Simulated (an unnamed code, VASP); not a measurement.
One calculation of Mn, two programs

```xyz
1
Lattice="0.0000 1.7293 1.7293 1.7293 0.0000 1.7293 1.7293 1.7293 0.0000" Properties=species:S:1:pos:R:3 pbc="T T T"
Mn    1.7293    1.7293    1.7293
```

Alike in both runs: functional PBEsol; k mesh 8 × 8 × 8; occupations gaussian, width 0.1 eV; no spin polarisation.

The unnamed code relaxed the structure, and its values are those at the end. VASP's run is a single point on that final structure, the one shown.

|  | VASP | unnamed code |
| --- | --- | --- |
| version | VASP 6.6.1 | unnamed code |
| potentials or method | VASP PAW PBE potentials, release 64 (Mn_pv) | scalar-relativistic, plane waves, PAW |
| plane-wave cutoff (eV) | 520 | 420 |
| valence electrons in the cell | 13 | 15 |

The unnamed code gave:

* gap on the k mesh at the Fermi level (eV): none
* pressure (GPa): 0.1

Q: Which values does VASP return?

A: gap on the k mesh at the Fermi level (eV): none; pressure (GPa): 0.4.

A gap of «none» marks a metal or a gap that the smearing closes. With one functional, cell and mesh, what is left measures potentials, basis and numerics. The two sets of potentials don't hold the same shells in valence.

Caveats: the k mesh is coarse (spacing up to 0.39 Å⁻¹), so the values aren't converged; the PAW data sets were made with another functional, which shifts forces and pressure a little (VASP); the run has no spin polarisation. Spin polarisation is off, so any magnetic state and its effect on volume and gap are missing.
